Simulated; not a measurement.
Method: DFT PBE, scalar-relativistic, plane waves, PAW. All cells share a 420 eV cutoff and Γ-centred k meshes spaced at most about 0.3 Å⁻¹ (about 0.25 or finer for metals, 2π included). No spin polarisation.

These are static total energies at zero pressure.

Problem. Which of these relaxed structures of BaY is the lowest in energy?
A.

```xyz
2
Lattice="4.4204 0.0000 0.0000 0.0000 4.4204 0.0000 0.0000 0.0000 4.4204" Properties=species:S:1:pos:R:3 pbc="T T T"
Ba    0.0000    0.0000    0.0000
Y     2.2102    2.2102    2.2102
```

B.

```xyz
4
Lattice="0.0000 4.4176 4.4176 4.4176 0.0000 4.4176 4.4176 4.4176 0.0000" Properties=species:S:1:pos:R:3 pbc="T T T"
Ba    4.4176    4.4176    4.4176
Ba    6.6264    6.6264    6.6264
Y     0.0000    0.0000    0.0000
Y     2.2088    2.2088    2.2088
```

C.

```xyz
4
Lattice="1.9191 -7.4513 0.0000 1.9191 7.4513 0.0000 0.0000 0.0000 6.1077" Properties=species:S:1:pos:R:3 pbc="T T T"
Ba    1.9191   -4.8864    4.5808
Ba    1.9191    4.8864    1.5269
Y     1.9191   -0.8275    4.5808
Y     1.9191    0.8275    1.5269
```

Solution. C. The next of these, B, lies 18 meV/atom higher. Forms: C Cmcm; B NaTl (B32) type, Fd-3m; A caesium chloride type, Pm-3m. Counting all near atoms (those within 1.25 times the shortest distance at each site; a plus sign parts nearer from farther groups): C has Ba 13, Y 2+9; B has Ba 8+6, Y 8+6; A has Ba 8+6, Y 8+6. All come from invented guesses. Even the lowest of the cells shown lies +0.27 eV/atom against the elements.

The k mesh leaves some 4 meV/atom of noise in the energy of each metallic cell. Cells relaxed within their symmetry can be saddle points. Some candidate types were left out of the draw beforehand, so a known form may be missing.
